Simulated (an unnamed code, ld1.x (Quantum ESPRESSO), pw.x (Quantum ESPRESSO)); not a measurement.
## From atom to crystal: TM potential for silicon

silicon (Si), norm-conserving Troullier–Martins (Kleinman–Bylander form), made with ld1.x (Quantum ESPRESSO) 7.5 (LDA (PW92), scalar-relativistic). Core [Ne], reference 3s2 3p2. Waves: 3s (bound): rc 1.75 bohr; 3p (bound): rc 2.05 bohr; 3d channel at 0.35 Ry: rc 1.75 bohr. Local part: all-electron potential smoothed inside 1.40 bohr (lloc = -2). Core correction: Bessel-smoothed model core inside 1.05 bohr.

Atomic tests: cutoffs needed: 15 Ry and 40 Ry (the cutoffs (Ry, on a coarse ladder) from which the occupation-weighted sum of valence levels, in a spherical-Bessel basis at the reference potential, stays within 10 and 1 mRy of its value at 400 Ry); ghost test: no extra level below or beside the all-electron valence levels (s, p, d, f tested) (spherical-Bessel basis up to 400 Ry, 20 bohr box); largest excitation error: +74 meV (all-electron minus pseudo) for 3s1 3p0, out of 7 test configurations.

Crystal test: sc Si in pw.x 7.5, no spin, 13³ k-points, Fermi–Dirac smearing 0.01 Ry, cutoffs 50/200 Ry. The lattice is a test structure that the element need not adopt, and mesh and smearing are coarse.

pw.x input:

```
&control
  calculation='scf', prefix='x', pseudo_dir='./', outdir='./tmp', tstress=.true., disk_io='none'
/
&system
  ibrav=0, nat=1, ntyp=1, ecutwfc=50, ecutrho=200, nbnd=9,
  occupations='smearing', smearing='fd', degauss=0.01
/
&electrons
  conv_thr=1e-09, mixing_beta=0.4, electron_maxstep=70
/
ATOMIC_SPECIES
Si 1.0 Si.UPF
CELL_PARAMETERS angstrom
  2.50420625 0.00000000 0.00000000
  0.00000000 2.50420625 0.00000000
  0.00000000 0.00000000 2.50420625
ATOMIC_POSITIONS crystal
Si 0.0000 0.0000 0.0000
K_POINTS automatic
13 13 13 0 0 0
```

```bash
pw.x < Si.scf.in > Si.scf.out
```

**Question.** How does the run end?

**Answer.** It converges; the pressure is -0.63 GPa against 0.11 GPa from all-electron LAPW.  The log shows:

```
     using ibrav=0 with symmetry is DISCOURAGED, use correct ibrav instead
     lattice parameter (alat)  =       4.7323  a.u.
     unit-cell volume          =     105.9758 (a.u.)^3
     number of electrons       =         4.00
     number of Kohn-Sham states=            9
     kinetic-energy cutoff     =      50.0000  Ry
     charge density cutoff     =     200.0000  Ry
     scf convergence threshold =      1.0E-09
     Exchange-correlation= PW
     number of k points=    84  Fermi-Dirac smearing, width (Ry)=  0.0100
     iteration #  1     ecut=    50.00 Ry     beta= 0.40
     total energy              =     -16.33180999 Ry
     estimated scf accuracy    <       0.00392536 Ry
     iteration #  2     ecut=    50.00 Ry     beta= 0.40
     total energy              =     -16.33160705 Ry
     estimated scf accuracy    <       0.00137236 Ry
     iteration #  3     ecut=    50.00 Ry     beta= 0.40
     total energy              =     -16.33162440 Ry
     estimated scf accuracy    <       0.00000391 Ry
     iteration #  4     ecut=    50.00 Ry     beta= 0.40
     total energy              =     -16.33162502 Ry
     estimated scf accuracy    <          7.2E-09 Ry
     iteration #  5     ecut=    50.00 Ry     beta= 0.40
     total energy              =     -16.33162503 Ry
     estimated scf accuracy    <          1.1E-09 Ry
     iteration #  6     ecut=    50.00 Ry     beta= 0.40
     the Fermi energy is     8.9931 ev
!    total energy              =     -16.33162503 Ry
     estimated scf accuracy    <          2.8E-11 Ry
     smearing contrib. (-TS)   =      -0.00203198 Ry
     The total energy is F=E-TS. E is the sum of the following terms:
     one-electron contribution =       4.21755142 Ry
     hartree contribution      =       0.12889613 Ry
     xc contribution           =     -11.08300853 Ry
     ewald contribution        =      -9.59303206 Ry
     convergence has been achieved in   6 iterations
          total   stress  (Ry/bohr**3)                   (kbar)     P=       -6.33
     Message from routine punch:
     Nothing written, as per user request (disk_io='none')
```

Cost: one of the runs behind this took 2.2 s of wall time on one thread (processor not recorded).
